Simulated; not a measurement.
This LiPtBr₂ structure is the end of a relaxation. The cell was found from a structure generator's guess, not taken from experiment.

The calculation used DFT PBE, scalar-relativistic, plane waves, PAW. Cutoff 420 eV, Γ-centred mesh, Gaussian smearing, collinear spin.

```
Li Pt Br
1.0
     2.06297    1.19105    5.88411
    -2.06297    1.19105    5.88411
     0.00000   -2.38211    5.88411
Li Pt Br
1 1 2
Direct
  0.00000 0.00000 0.00000
  0.50000 0.50000 0.50000
  0.24736 0.24736 0.24736
  0.75264 0.75264 0.75264
```

Formation energies are uncorrected and refer to the elements' standard structures at the same level. The references include crystalline Br.

**Question.** What space group does it have?

**Answer.** R-3m (No. 166). Conventional cell: a = 4.126 Å, c = 17.652 Å. Around Li lie 6 Br at 2.82 Å; around Pt lie 6 Br at 2.78 Å; Br has 3 Pt at 2.78 Å and 3 Li at 2.82 Å.

**Question.** What is its formation energy per atom?

**Answer.** −0.28 eV/atom. It lies below the elements, which doesn't yet make it stable against other compounds or structures.

**Question.** Is it a metal?

**Answer.** Yes, bands cross the Fermi level on the 12×12×12 mesh.

**Question.** Which magnetic moments does it keep?

**Answer.** 0.25 μB per atom net, the space between the atoms included; by site: Pt 0.7; Br 0.1 (×2) μB.

The last run used collinear spin, a 12×12×12 mesh for its 4-atom cell and Gaussian smearing of 0.10 eV. Spin–orbit coupling, which can matter for Pt, is left out. The reference form of Br is held partly by dispersion forces, which this level lacks. Another magnetic order may lie lower. A structure relaxed within its symmetry needn't be a true minimum.

Wall times with 4 atoms in the input, where recorded: PBE single point (3 runs), 5.7 to 20 s each; PBE cell relaxation (2 runs), 90 s to 6.2 min each. They ran on one thread of Intel Xeon at 2.5 GHz (Skylake/Cascade Lake). Launch command: `dft run input.yaml --threads 1 --pin off --max-ram 2560MiB --backend cpu --events-out ev --progress --plain --runs-dir out`. Each time covers all that its run computed. The hosts were shared, and the program was a development build.
